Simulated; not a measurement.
System: CrTe, 4 atoms in the cell.

Level of theory: PBE with spin–orbit coupling, plane waves, PAW datasets (earlier set, tuned by hand).

Cutoff 930 eV; k-mesh 6×6×4 Γ-centred; Fermi–Dirac smearing of 0.1 eV; starting moments Cr1 4, Cr2 4 μB along [1, 0, 0].

```yaml
crystal:
  lattice:
    - [4.00000, 0.00000, 0.00000]
    - [-2.00000, 3.46410, 0.00000]
    - [0.00000, 0.00000, 6.25000]
  atoms:
    - { symbol: Cr, position: [0.00000, 0.00000, 0.00000] }
    - { symbol: Cr, position: [0.00000, 0.00000, 0.50000] }
    - { symbol: Te, position: [0.33333, 0.66667, 0.25000] }
    - { symbol: Te, position: [0.66667, 0.33333, 0.75000] }
```
Lattice in Å, positions in fractions of it.

(1) Would the cell expand or shrink if it were free to relax?

(2) How long does `dft run input.yaml --threads 1` take on 1 core of an Intel Xeon Platinum 8488C (shared host)?

Answers

(1) The pressure is 3.55 GPa, so at these settings the cell is compressed and would expand.

(2) About 5.7 min for 14 electronic iterations.

The stress includes the program's correction for the finite plane-wave basis.

The k-mesh is modest, so these values aren't fully converged in k. One magnetic order was tried; another may lie lower.
